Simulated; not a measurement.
# Charge transition levels of Ge started on a N site in wurtzite AlN

Supercell of 96 atoms (a = 9.341 Å, b = 10.787 Å, c = 9.967 Å, α = 90.00°, β = 90.00°, γ = 90.00°), the single k point (¼, ¼, ¼) without its symmetry partners, the program with PAW and plane waves, without spin–orbit coupling. Each charge state was relaxed with PBEsol; other functionals are single points on PBEsol atoms; where several starts ran, each row takes the lowest. The valence top and gap of the host come from its small cell on a dense mesh, with the band extrema sought between the mesh points, lined up by the mean potential. Energies hold the monopole and alignment terms (assumed dielectric constant 8.5) and put the Fermi level at the host's valence top.

PBEsol (host gap 4.09 eV):

```csv
charge,energy less that of q = +1 (eV),moment (μB),nearest atoms to the placed atom or the middle of the vacant sites (Å)
+1,0.000,2.0,"Al 2.29, Al 2.32, Al 2.33, Al 2.34"
0,1.553,1.0,"Al 2.24, Al 2.26, Al 2.27, Al 2.28"
−1,3.823,0 (no spin),"Al 2.20, Al 2.20, Al 2.21, Al 2.25"
```

Task: Where do the PBEsol transition levels lie? A level (q/q′) is [E(q′) − E(q)]/(q − q′).

Result: Among the charges computed, from the valence top: (+1/0) at 1.55 eV; (0/−1) at 2.27 eV.

HSE06 (host gap 5.54 eV):

| charge | energy less that of q = +1 (eV) | moment (μB) | nearest atoms to the placed atom or the middle of the vacant sites (Å) |
| --- | --- | --- | --- |
| +1 | 0.000 | 2.0 | Al 2.29, Al 2.32, Al 2.33, Al 2.34 |
| 0 | 2.316 | 1.0 | Al 2.24, Al 2.26, Al 2.27, Al 2.28 |
| −1 | 5.401 | 0 (no spin) | Al 2.20, Al 2.20, Al 2.21, Al 2.25 |

Task: Where do the HSE06 transition levels lie? A level (q/q′) is [E(q′) − E(q)]/(q − q′).

Result: Among the charges computed, from the valence top: (+1/0) at 2.32 eV; (0/−1) at 3.08 eV.

Task: By HSE06 the formation energies against the elements at the valence top are 6.48 eV (q = +1), 8.79 eV (q = 0), 11.88 eV (q = −1). Which of these states is stable with the Fermi level 2.77 eV above the valence top?

Result: E(q) + q·E_F gives 9.25 eV (q = +1), 8.79 eV (q = 0), 9.11 eV (q = −1), so q = 0.

Both functionals make Ge on the N site an amphoteric deep centre, with both levels well inside the gap and the neutral charge state stable between them. Ge brings one valence electron fewer than N, so the neutral centre has one hole in its p-derived shell and the positive one has two, matching the moments of 1.0 and 2.0 μB. These Ge 4p–Al bonding states lie far above the N 2p valence band because Ge is much less electronegative than N, which explains why the acceptor level at 3.08 eV in HSE06 is far too deep to supply holes. Adding electrons draws the nearest Al atoms inward, as expected from filling Ge–Al bonding orbitals and from stronger attraction between the centre and the Al cations. The higher levels in HSE06 probably reflect mainly a lowering of the N 2p valence top. The numbers don't show whether Ge prefers this site to the Al site, where it is normally expected to act as a donor.

Wall times, where recorded: PBEsol single point (3 runs), 0.7 to 31 s each on 7 threads; PBEsol relaxation (3 runs, 96 atoms), 7.5 s to 2.7 min each on 7 to 8 threads, plus one NVIDIA GB200 or GB300 GPU for 2 of the runs; HSE06 single point (7 runs), 11 s to 13 min each on 2 to 8 threads, plus one NVIDIA GB200 or GB300 GPU for 3 of the runs. They ran on 2 to 8 threads of Arm Neoverse V2 (where recorded), plus one NVIDIA GB200 or GB300 GPU for 5 of the runs. Each time covers all that its run computed. Some machines were shared, and the program was a development build.
